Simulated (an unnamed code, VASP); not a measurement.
# KSrBr3: VASP beside the unnamed code

Aim: how closely do two programs agree when they are given the same cell, functional and k mesh? The cell is generated by rule, not measured, and may not be a known phase. The cell is taken from a series of runs on this material, whose earlier steps may have relaxed, scaled, displaced or heated it; both programs get it as it stands.

Calculated with the unnamed code; plane waves, with VASP 6.6.1 beside it; PBEsol.

The structure was built from a prototype and need not be the compound's stable phase.

### Step 1. The starting structure

The structure is orthorhombic, space group Imma (No. 74). The conventional cell has a = 8.306 Å, b = 11.747 Å, c = 8.306 Å, α = 90.00°, β = 90.00°, γ = 90.00°. Nearest to K lie 11 Br at 3.98 to 4.24 Å. Sr has 6 Br at 2.94 Å nearest. Nearest to Br lie 2 Sr at 2.94 Å and 3 K at 3.98 to 4.15 Å. Br has 2 Sr at 2.94 Å and 4 K at 4.07 to 4.24 Å nearest. Farther neighbours and most contacts between anions are not listed.

### Step 2. VASP: single point, PBEsol, pair 1

A single point takes one fixed geometry, so differences don't come from the geometry; what else differs is listed under the comparison.

Lines of VASP's logs that name or quote its potential files are left out.

INCAR reads:

```
SYSTEM = KSrBr3
PREC = Accurate
ENCUT = 500
EDIFF = 1E-06
NELM = 120
ISMEAR = 0
SIGMA = 0.02
LREAL = .FALSE.
ALGO = Normal
GGA = PS
NBANDS = 50
LORBIT = 11
LWAVE = .FALSE.
LCHARG = .FALSE.
ISIF = 2
LASPH = .TRUE.
GGA_COMPAT = .FALSE.
EFERMI = MIDGAP
KPAR = 2
```

POSCAR reads:

```
KSrBr3
1.0
    5.8733190708      5.8733190708      0.0000000000
    5.8733190708      0.0000000000      5.8733190708
    5.8733190708      0.0000000000     -5.8733190708
K Sr Br
2 2 6
Direct
    0.0168550266      0.9831449734      0.0000000000
    0.9831449734      0.5168550266      0.5000000000
    0.5000000000      0.2500000000      0.7500000000
    0.5000000000      0.7500000000      0.2500000000
    0.5042171304      0.9957828696      0.5000000000
    0.4957828696      0.5042171304      0.0000000000
    0.0000000000      0.5021085652      0.0021085652
    0.0000000000      0.9978914348      0.4978914348
    0.5000000000      0.9978914348      0.9978914348
    0.5000000000      0.5021085652      0.5021085652
```

KPOINTS reads:

```
Automatic mesh
0
Gamma
4 4 4
0 0 0
```

PAW data sets: K_sv, Sr_sv and Br (PBE family, release 64).

Started as:

```
$ mpirun -np 2 vasp_std
```

Numbers of over 12 decimals in the logs are rounded to 6 here.

Output:

```text
[banner, memory and clock lines left out]
running    2 mpi-ranks, on    1 nodes
 distrk:  each k-point on    1 cores,    2 groups
 distr:  one band on    1 cores,    1 groups

 POSCAR found type information on POSCAR K SrBr
 POSCAR found :  3 types and      10 ions
|                                                                             |
|               ----> ADVICE to this user running VASP <----                  |
|                                                                             |
|     You enforced a specific xc type in the INCAR file but a different       |
|     [... a line on the potential file left out ...]
|     I HOPE YOU KNOW WHAT YOU ARE DOING!                                     |
|                                                                             |

 LDA part: xc-table for (Slater+PW92), standard interpolation
 POSCAR, INCAR and KPOINTS ok, starting setup
 FFT: planning ... GRIDC
 FFT: planning ... GRID_SOFT
 FFT: planning ... GRID
 WAVECAR not read
 entering main loop
       N       E                     dE             d eps       ncg     rms          rms(c)
DAV:   1     0.603313298024E+03    0.60331E+03   -0.33408E+04  1800   0.132E+03
DAV:   2     0.213945776731E+02   -0.58192E+03   -0.56677E+03  2420   0.308E+02
DAV:   3    -0.349363591042E+02   -0.56331E+02   -0.56143E+02  2448   0.852E+01
DAV:   4    -0.367746041977E+02   -0.18382E+01   -0.18342E+01  2640   0.164E+01
DAV:   5    -0.368969000688E+02   -0.12230E+00   -0.12227E+00  2776   0.284E+00    0.285E+01
DAV:   6    -0.360429868094E+02    0.85391E+00   -0.13361E+00  2168   0.331E+00    0.170E+01
DAV:   7    -0.358114359376E+02    0.23155E+00   -0.13520E+00  2232   0.361E+00    0.138E+00
DAV:   8    -0.357940403404E+02    0.17396E-01   -0.15525E-01  2552   0.124E+00    0.381E-01
DAV:   9    -0.357921602706E+02    0.18801E-02   -0.13376E-02  2288   0.535E-01    0.243E-01
DAV:  10    -0.357922541087E+02   -0.93838E-04   -0.45165E-03  2320   0.313E-01    0.976E-02
DAV:  11    -0.357924388129E+02   -0.18470E-03   -0.15848E-03  2272   0.171E-01    0.386E-02
DAV:  12    -0.357924805356E+02   -0.41723E-04   -0.21021E-04  2344   0.534E-02    0.242E-02
DAV:  13    -0.357924830908E+02   -0.25552E-05   -0.68959E-06  2288   0.957E-03    0.153E-02
DAV:  14    -0.357924848052E+02   -0.17144E-05   -0.22076E-06  1712   0.665E-03    0.440E-03
DAV:  15    -0.357924847626E+02    0.42610E-07   -0.23247E-07  1432   0.232E-03
   1 F= -.35792485E+02 E0= -.35792485E+02  d E =0.000000E+00
```

From OUTCAR (step 2):

```text
ion  position               nearest neighbor table
   1  0.017  0.983  0.000-
   2  0.983  0.517  0.500-
   3  0.500  0.250  0.750-   8 2.94   9 2.94  10 2.94   7 2.94   5 2.94   6 2.94
   4  0.500  0.750  0.250-   7 2.94   9 2.94  10 2.94   8 2.94   5 2.94   6 2.94
   5  0.504  0.996  0.500-   3 2.94   4 2.94
   6  0.496  0.504  0.000-   3 2.94   4 2.94
   7  0.000  0.502  0.002-   3 2.94   4 2.94
   8  0.000  0.998  0.498-   4 2.94   3 2.94
   9  0.500  0.998  0.998-   3 2.94   4 2.94
  10  0.500  0.502  0.502-   3 2.94   4 2.94

  LATTYP: Found a face centered cubic cell.
 ALAT       =    11.7466381416

 Subroutine GETGRP returns: Found  8 space group operations
 (whereof  4 operations were pure point group operations)

The static configuration has the point symmetry C_2v.
 The point group associated with its full space group is D_2h.

 Found     18 irreducible k-points:

   k-points           NKPTS =     18   k-points in BZ     NKDIM =     18   number of bands    NBANDS=     50

   dimension x,y,z NGX =    64 NGY =   64 NGZ =   64
   dimension x,y,z NGXF=   128 NGYF=  128 NGZF=  128

   ENCUT  =  500.0 eV  36.75 Ry    6.06 a.u.  15.14 15.14 15.14*2*pi/ulx,y,z

   NELECT =      80.0000    total number of electrons

 k-points in reciprocal lattice and weights: Automatic mesh
   0.00000000  0.00000000  0.00000000       0.016
   0.25000000  0.00000000  0.00000000       0.062
   0.25000000  0.25000000  0.25000000       0.031
   0.50000000  0.00000000  0.00000000       0.031
   0.50000000  0.50000000  0.50000000       0.016
   0.00000000  0.25000000  0.00000000       0.062
  -0.25000000 -0.25000000  0.00000000       0.062
   0.50000000  0.25000000  0.00000000       0.125
   0.25000000  0.25000000  0.50000000       0.062
[...]
-0.25000000  0.25000000  0.25000000       0.031
   0.50000000  0.25000000 -0.25000000       0.062

 average (electrostatic) potential at core
       1 -37.8222       2 -37.8222       3 -39.9783       4 -39.9783       5 -64.9139
       6 -64.9139       7 -64.9106       8 -64.9106       9 -64.9106      10 -64.9106

 E-fermi :   0.3786

 k-point     1 :       0.0000    0.0000    0.0000
  band No.  band energies     occupation
    ...
     36      -1.7263      2.00000
     37      -1.7257      2.00000
     38      -1.4912      2.00000
     39      -1.4874      2.00000
     40      -1.4873      2.00000
     41       2.2445      0.00000
     42       3.6177      0.00000
     43       3.6300      0.00000
     44       3.6331      0.00000
     45       3.6337      0.00000
    ...

 k-point     2 :       0.2500    0.0000    0.0000
  band No.  band energies     occupation
    ...
     36      -1.7853      2.00000
     37      -1.7844      2.00000
     38      -1.7242      2.00000
     39      -1.7233      2.00000
     40      -1.4936      2.00000
     41       2.8185      0.00000
     42       3.7180      0.00000
     43       3.9916      0.00000
     44       4.1650      0.00000
     45       4.1677      0.00000
    ...

 k-point     3 :       0.2500    0.2500    0.2500
  band No.  band energies     occupation
    ...
     36      -1.7838      2.00000
     37      -1.7837      2.00000
     38      -1.7262      2.00000
     39      -1.7225      2.00000
     40      -1.4915      2.00000
     41       2.8186      0.00000
     42       3.7182      0.00000
     43       3.9911      0.00000
     44       4.1655      0.00000
     45       4.1665      0.00000
    ...

  Total        0.2582564      0.2619600      0.2619600      0.0000000     -0.0120011      0.0000000
  in kB        1.0211299      1.0357733      1.0357733      0.0000000     -0.0474517      0.0000000
  external PRESSURE =       1.0308922 kB  Pullay stress =       0.0000000 kB

  energy-cutoff  :      500.00
  volume of cell :      405.21
      direct lattice vectors                 reciprocal lattice vectors
     5.873319071  5.873319071  0.000000000     0.000000000  0.170261480  0.000000000
     5.873319071  0.000000000  5.873319071     0.085130740 -0.085130740  0.085130740
     5.873319071  0.000000000 -5.873319071     0.085130740 -0.085130740 -0.085130740

 POSITION                                       TOTAL-FORCE (eV/Angst)
 -----------------------------------------------------------------------------------
      5.87332      0.09899      5.77432        -0.000000      0.040419     -0.040419
     11.74664      5.77432      0.09899        -0.000000     -0.040419      0.040419
      8.80998      2.93666     -2.93666        -0.000000     -0.000000      0.000000
      8.80998      2.93666      2.93666        -0.000000     -0.000000      0.000000
     11.74664      2.96143      2.91189        -0.000000      0.020646     -0.020646
      5.87332      2.91189      2.96143        -0.000000     -0.020646      0.020646
      2.96143      0.00000      2.93666         0.021181     -0.000000      0.000000
      8.78521      0.00000      2.93666        -0.021181     -0.000000      0.000000
     14.65853      2.93666      0.00000        -0.021181     -0.000000      0.000000
      8.83475      2.93666      0.00000         0.021181     -0.000000      0.000000
 -----------------------------------------------------------------------------------
    total drift:                               -0.000000     -0.000000      0.000000

  FREE ENERGIE OF THE ION-ELECTRON SYSTEM (eV)
  ---------------------------------------------------
  free  energy   TOTEN  =       -35.7924847626 eV

  energy  without entropy=      -35.7924847626  energy(sigma->0) =      -35.79248476

 total charge
# of ion       s       p       d       tot
------------------------------------------
    1        1.946   5.561   0.005   7.512
    2        1.946   5.561   0.005   7.512
    3        2.010   5.763   0.219   7.991
    4        2.010   5.763   0.219   7.991
    5        1.594   3.289   0.003   4.886
    6        1.594   3.289   0.003   4.886
    7        1.594   3.289   0.003   4.886
    8        1.594   3.289   0.003   4.886
    9        1.594   3.289   0.003   4.886
   10        1.594   3.289   0.003   4.886
--------------------------------------------------
tot         17.476  42.383   0.464  60.322

[... 3 further parts left out ...]
```

The run ends at a pressure of 0.10 GPa, with forces up to 0.057 eV/Å.

### Step 3. The unnamed code: single point, PBEsol, pair 1

Unnamed-code runs on norm-conserving files, of PseudoDojo where its log says so.

The same cell, functional, mesh and smearing now go to the unnamed code, which takes its cutoff from its data sets.

input.yaml reads:

```yaml
crystal:
  lattice:
    - [5.8733190708, 5.8733190708, 0.0]
    - [5.8733190708, 0.0, 5.8733190708]
    - [5.8733190708, 0.0, -5.8733190708]
  atoms:
    - { symbol: K, position: [0.0168550266, -0.0168550266, 0.0] }
    - { symbol: K, position: [-0.0168550266, 0.5168550266, 0.5] }
    - { symbol: Sr, position: [0.5, 0.25, 0.75] }
    - { symbol: Sr, position: [0.5, 0.75, 0.25] }
    - { symbol: Br, position: [0.5042171304, -0.0042171304, 0.5] }
    - { symbol: Br, position: [0.4957828696, 0.5042171304, 0.0] }
    - { symbol: Br, position: [0.0, 0.5021085652, 0.0021085652] }
    - { symbol: Br, position: [0.0, -0.0021085652, 0.4978914348] }
    - { symbol: Br, position: [0.5, -0.0021085652, -0.0021085652] }
    - { symbol: Br, position: [0.5, 0.5021085652, 0.5021085652] }
kpoints:
  mp_grid: { grid: [4, 4, 4] }
hamiltonian:
  xc: pbesol
  pseudopotentials: { kind: nc, accuracy: standard }
scf:
  occupations: { method: gaussian, width: 0.02 }
output:
  forces: true
  stress: true
  eigenvalues: true
```

Started as:

```
$ dft run input.yaml --threads 8 --pin off --max-ram 14336MiB --backend cpu --events-out ev --progress --plain --runs-dir out
```

Output:

```text
Engine: dft, aarch64-unknown-linux-gnu
Pseudopotentials: kind: nc
Pseudopotential: K, nc, valence charge 9, recommended cutoff 1006.821291 eV (normal), K.nc.paw (PseudoDojo's, or run here from an input of PseudoDojo's; its table is named by hamiltonian.pseudopotentials.accuracy)
Pseudopotential: Sr, nc, valence charge 10, recommended cutoff 925.187132 eV (normal), Sr.nc.paw (PseudoDojo's, or run here from an input of PseudoDojo's; its table is named by hamiltonian.pseudopotentials.accuracy)
Pseudopotential: Br, nc, valence charge 7, recommended cutoff 625.861884 eV (normal), Br.nc.paw (PseudoDojo's, or run here from an input of PseudoDojo's; its table is named by hamiltonian.pseudopotentials.accuracy)
Functional definition: PBEsol
  exchange = pbesol_x
  correlation = pbesol_c
Crystal: 10 atoms, lattice volume = 405.211 Å³
Basis set: ecut = 1006.821291 eV, 29603 PW (Γ), exchange–correlation on 180×180×180 points (8 copies of the dense FFT grid, shifted against one another)
Bands: 50, of which v1, the nominal top of the filled ones, is band 40 counted from 1 (39 counted from 0)
Symmetry: 8 space group operations
Space group: Imma (ITA 74), of the structure as read, at distance tolerance 7.4e-5 Å
k-points: 18 of 64
Non-local potential: K, projectors of the file, l = 0: 2, l = 1: 2, l = 2: 2
Non-local potential: Sr, projectors of the file, l = 0: 2, l = 1: 2, l = 2: 2
Non-local potential: Br, projectors of the file, l = 0: 2, l = 1: 2, l = 2: 2
Initial density: superposition of atomic densities (chi_scale 0.1, normalization cell, long waves kept (reshape's long-wave potential 0.01 eV rms))
Initial wavefunctions: pseudopotential atomic-orbital guess
Functional: x = pbesol(κ = 0.804, μ = 0.123457), c = pbesol(β = 0.046)
SCF iter   1: F=—  HF=-6082.174093 eV  |F-HF|=—  |Δ(HF+E_count)|=         —  Δρ=3.22e-2  dr2=8.25e0  ethr=3.10e-3  ⟨swp⟩=18.5  Hψ=7140  notcnv=0  defer=4
preconditioner: auto → Resta (q_TF=auto, 2.082 Å⁻¹)  ε∞=4.7  [insulator: Δε(μ)=2.842 eV  Ē_g=5.754 eV  σ=0.020 eV  W_gap=1.00  n_scr=58 (ndim 8)  ℏωp=11.1 eV  f_vac=0.006  D(μ)=0.00/eV (n_scr^D=0)  ε∞_Penn≈4.7]
SCF iter   2: F=—  HF=-6079.306580 eV  |F-HF|=—  |Δ(HF+E_count)|=    2.87e0  Δρ=1.41e-2  dr2=2.01e0  ethr=3.10e-3  ⟨swp⟩=5.1  Hψ=2270  notcnv=0  defer=59
SCF iter   3: F=—  HF=-6078.463873 eV  |F-HF|=—  |Δ(HF+E_count)|=   8.43e-1  Δρ=4.06e-3  dr2=1.17e-1  ethr=2.51e-3  ⟨swp⟩=6.1  Hψ=2065  notcnv=0  defer=41
automatic band count: iteration 3 solves 49 bands in place of 50: the levels show a gap, and the empty bands left out lie too high to hold charge; the band table lists the bands solved (type scf.n_extra_bands for more)
SCF iter   4: F=—  HF=-6078.467973 eV  |F-HF|=—  |Δ(HF+E_count)|=   4.10e-3  Δρ=9.88e-4  dr2=6.58e-3  ethr=1.46e-4  ⟨swp⟩=5.5  Hψ=2520  notcnv=0  defer=51
SCF iter   5: F=—  HF=-6078.471420 eV  |F-HF|=—  |Δ(HF+E_count)|=   3.45e-3  Δρ=2.74e-4  dr2=4.38e-4  ethr=8.23e-6  ⟨swp⟩=4.1  Hψ=1701  notcnv=0  defer=33
automatic band count: iteration 5 solves 48 bands in place of 49: the levels show a gap, and the empty bands left out lie too high to hold charge; the band table lists the bands solved (type scf.n_extra_bands for more)
SCF iter   6: F=—  HF=-6078.472578 eV  |F-HF|=—  |Δ(HF+E_count)|=   1.16e-3  Δρ=7.37e-5  dr2=5.81e-5  ethr=5.48e-7  ⟨swp⟩=2.7  Hψ=1578  notcnv=0  defer=35
SCF iter   7: F=—  HF=-6078.472972 eV  |F-HF|=—  |Δ(HF+E_count)|=   3.94e-4  Δρ=2.16e-5  dr2=8.08e-6  ethr=7.26e-8  ⟨swp⟩=2.8  Hψ=1632  notcnv=0  defer=35
SCF iter   8: F=—  HF=-6078.472978 eV  |F-HF|=—  |Δ(HF+E_count)|=   6.09e-6  Δρ=6.05e-6  dr2=1.92e-7  ethr=1.01e-8  ⟨swp⟩=2.1  Hψ=1354  notcnv=0  defer=35
SCF iter   9: F=-6078.472978 eV  HF=-6078.472978 eV  |F-HF|=1.73e-8  |Δ(HF+E_count)|=   1.37e-7  Δρ=1.76e-6  dr2=1.24e-8  ethr=1.25e-10  ⟨swp⟩=19.3  Hψ=6419  notcnv=0
SCF 1 converged in 9 iterations: F = -6078.472978 eV  dr2 = 1.24e-8
SCF converged after 9 iterations
Free energy (F): -6078.472978 eV
Harris-Foulkes:  -6078.472978 eV  (|F-HF|=1.73e-8)
Internal energy: -6078.472978 eV  (E = F + TS)
E sigma→0 (E₀):  -6078.472978 eV
Fermi energy:    2.985462 eV
--- Per-component energies (eV) ---
  E_band       = -672.778340
  E_kinetic    = 1775.266218
  E_local      = -4729.392504  (includes V_loc(G=0)·N_el)
  E_nonlocal   = 875.426162
  E_hartree    = 1331.508605
  E_xc         = -1640.754805
  E_vxc        = -1257.094555  (∫ρ·V_xc dr)
  E_ewald      = -3690.526653
  E_smearing   = -0.000000  (= −TS)
  E_closure    = -0.000000  (closes the sum)
  Σ components = -6078.472978   (vs F -6078.472978, Δ=0.00e0)
--- Forces (eV/Å), atoms counted from 1 ---
  atom   1  K      0.00000000     0.04091846    -0.04091846
  atom   2  K      0.00000000    -0.04091846     0.04091846
  atom   3  Sr     0.00000000     0.00000000     0.00000000
  atom   4  Sr     0.00000000     0.00000000     0.00000000
  atom   5  Br     0.00000000     0.02080114    -0.02080114
  atom   6  Br     0.00000000    -0.02080114     0.02080114
  atom   7  Br     0.02115514     0.00000000    -0.00000000
  atom   8  Br    -0.02115514    -0.00000000     0.00000000
  atom   9  Br    -0.02115514     0.00000000     0.00000000
  atom  10  Br     0.02115514    -0.00000000    -0.00000000
  max |Σ_I F_I| component: 6.94e-18 eV/Å
--- Stress (GPa, compression-positive) ---
        0.010729      -0.000000       0.000000
       -0.000000       0.012111      -0.004635
        0.000000      -0.004635       0.012111
  P = ⅓ Tr σ = 0.0117 GPa (0.117 kbar)
--- Band table (eV; the first three rows and the last of 18) ---
  k-point 0: bands = [... 36 lower, 0.8722, 1.1144, 1.1182, 1.1183, 4.8526, 6.2263, 6.2513, 6.2544, ... 4 higher]
  k-point 1: bands = [... 36 lower, 0.7850, 0.9906, 0.9920, 1.0368, 5.2956, 6.4697, 6.5329, 6.5574, ... 4 higher]
  k-point 2: bands = [... 36 lower, 0.7891, 0.7891, 0.8581, 0.8581, 6.1627, 6.1627, 7.0687, 7.0687, ... 4 higher]
  k-point 17: bands = [... 36 lower, 0.5196, 0.7889, 0.7905, 1.1100, 6.4400, 6.5797, 6.5895, 7.1841, ... 4 higher]
```

The job ended after 27 s (8 threads of Arm Neoverse N1, shared host; peak memory 3.8 GiB).

The run ends at a pressure of 0.01 GPa, with forces up to 0.058 eV/Å.

### Step 4. Differences

Known differences besides the potentials themselves: the cutoff is 1006.82 eV in the unnamed code and 500 eV in VASP. Total energies have different zeros and are not compared.

The two programs side by side:

```
              quantity  unnamed  VASP  difference
        pressure (GPa)    0.01   0.10       -0.09
gap on the k mesh (eV)   3.734  3.732      +0.002
```

A gap on the mesh is an upper bound, since the band edges may lie between its points.

### Step 5. The unnamed code: single point, PBEsol, pair 2

A single point takes one fixed geometry, so differences don't come from the geometry; what else differs is listed under the comparison.

The cell is taken from a series of runs on this material, whose earlier steps may have relaxed, scaled, displaced or heated it; both programs get it as it stands.

input.yaml, the sections that differ from step 3:

```yaml
crystal:
  lattice:
    - [5.8733190708, 5.8733190708, 0.0]
    - [5.8733190708, 0.0, 5.8733190708]
    - [5.8733190708, 0.0, -5.8733190708]
  atoms:
    - { symbol: K, position: [0.0264864704, -0.0264864704, 0.0] }
    - { symbol: K, position: [-0.0264864704, 0.5264864704, 0.5] }
    - { symbol: Sr, position: [0.5, 0.25, 0.75] }
    - { symbol: Sr, position: [0.5, 0.75, 0.25] }
    - { symbol: Br, position: [0.5066269192, -0.0066269192, 0.5] }
    - { symbol: Br, position: [0.4933730808, 0.5066269192, 0.0] }
    - { symbol: Br, position: [0.0, 0.5033134596, 0.0033134596] }
    - { symbol: Br, position: [0.0, -0.0033134596, 0.4966865404] }
    - { symbol: Br, position: [0.5, -0.0033134596, -0.0033134596] }
    - { symbol: Br, position: [0.5, 0.5033134596, 0.5033134596] }
# kpoints, hamiltonian, scf, output: as in step 3
```

Output:

```text
[...]
Crystal: 10 atoms, lattice volume = 405.211 Å³
Basis set: ecut = 1006.821291 eV, 29603 PW (Γ), exchange–correlation on 180×180×180 points (8 copies of the dense FFT grid, shifted against one another)
Bands: 50, of which v1, the nominal top of the filled ones, is band 40 counted from 1 (39 counted from 0)
Symmetry: 8 space group operations
[...]
k-points: 18 of 64
[...]
k-point 0: bands = [... 36 lower, 0.8689, 1.1048, 1.1142, 1.1144, 4.8614, 6.2392, 6.2470, 6.2546, ... 4 higher]
  k-point 1: bands = [... 36 lower, 0.7811, 0.9855, 0.9891, 1.0302, 5.3039, 6.4770, 6.5314, 6.5559, ... 4 higher]
  k-point 2: bands = [... 36 lower, 0.7855, 0.7855, 0.8543, 0.8543, 6.1694, 6.1694, 7.0644, 7.0644, ... 4 higher]
  k-point 17: bands = [... 36 lower, 0.5300, 0.7850, 0.7888, 1.1070, 6.4324, 6.5837, 6.5977, 7.1874, ... 4 higher]
[key lines of the parts left out:]
SCF converged after 9 iterations
Free energy (F): -6078.487682 eV
Fermi energy:    2.987919 eV
P = ⅓ Tr σ = 0.0248 GPa (0.248 kbar)
```

Run time: 27 s. Hardware: 8 threads of Arm Neoverse N1, shared host; peak memory 3.8 GiB.

The run ends at a pressure of 0.02 GPa, with forces up to 0.088 eV/Å.

[end of part 1 of 2]

[Lines on the potential files, build, host, timing and source positions are cut from VASP's logs without a mark.]

[Logs are printed without paths, hosts, clocks, repeated set-up lines and the standing remarks that a program may print on its own settings, such as how far it seeks lower states.]

[Hosts, paths, dates, database ids (printed as entryN), source tags and the programs' standing remarks are cut or masked in the printed files.]

[VASP runs that did not converge can be left out without a line of their own.]
